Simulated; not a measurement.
All numbers below come from DFT PBE, scalar-relativistic, plane waves, PAW. Cutoff 420 eV, Γ-centred meshes of about 0.25 Å⁻¹ or finer for metals and 0.3 Å⁻¹ for insulators (2π included), Gaussian smearing. Collinear spin where magnetic atoms keep a moment.

Relaxed structures of NiO₅, with energies over the first row. Coordination counts O atoms around Ni (those within 1.25 times the shortest such distance or 1.15 times the sum of covalent radii, 1.27 where that leaves under three; a plus sign parts nearer from farther groups).

```csv
#,form,sites,V (Å³/atom),coordination,ΔE (meV/atom),moments
1,I4/mmm,"Ni 2a; O 4e, 4e, 2b",15.0,Ni 4,0,ferromagnetic moments up to 0.8 μB
2,Cmmm,"Ni 2b; O 8n, 2a",11.5,Ni 2+4,5,ferromagnetic moments up to 1.0 μB
```

A further structure, relaxed alike (opposed moments up to 0.6 μB):

```cif
data_structure
_symmetry_space_group_name_H-M 'Immm'
_symmetry_Int_Tables_number 71
_cell_length_a 3.6022
_cell_length_b 7.0780
_cell_length_c 8.4504
_cell_angle_alpha 90.000
_cell_angle_beta 90.000
_cell_angle_gamma 90.000
_cell_volume 215.46
loop_
_atom_site_label
_atom_site_type_symbol
_atom_site_symmetry_multiplicity
_atom_site_Wyckoff_symbol
_atom_site_fract_x
_atom_site_fract_y
_atom_site_fract_z
_atom_site_occupancy
Ni1 Ni 2 a 0.00000 0.00000 0.00000 1
O1 O 8 l 0.00000 0.26267 0.07613 1
O2 O 2 b 0.50000 0.00000 0.00000 1
```

**Question.** Place it among the others.

**Answer.** It is the highest, 132 meV/atom above row 1, with space group Immm (No. 71) and 18.0 Å³/atom. Counting O atoms around Ni, this cell has Ni 2+4 and row 1 has Ni 4. This cell and row 1 both hold O–O pairs. Ni has 2 O at 1.80 Å and 4 O at 1.97 Å; O on a site of symmetry m has 1 O at 1.29 Å and 1 Ni at 1.97 Å; O on a site of symmetry mmm has 2 Ni at 1.80 Å.

For metals, differences of a few meV/atom aren't resolved. No dispersion correction is applied, so the spacing and binding between layers, chains or molecules are poorly described (I4/mmm, Cmmm, Immm), and this can change margins and order among such cells. In such compounds of Ni a zero gap at this level may well be an artefact, since no Hubbard U is applied. Another magnetic order may lie lower. Cells relaxed within their symmetry can be saddle points.

Time and hardware: 3 of the runs behind this (PBE cell relaxation; inputs of 6 atoms) took 3.8 to 18 min of wall time each, on one thread of Intel Xeon 6975P-C (Granite Rapids). Launch command: `dft run input.yaml --threads 1 --pin off --max-ram 2560MiB --backend cpu --events-out ev --progress --plain --runs-dir out`. The hosts were shared, so the times are rough. The program was a development build.
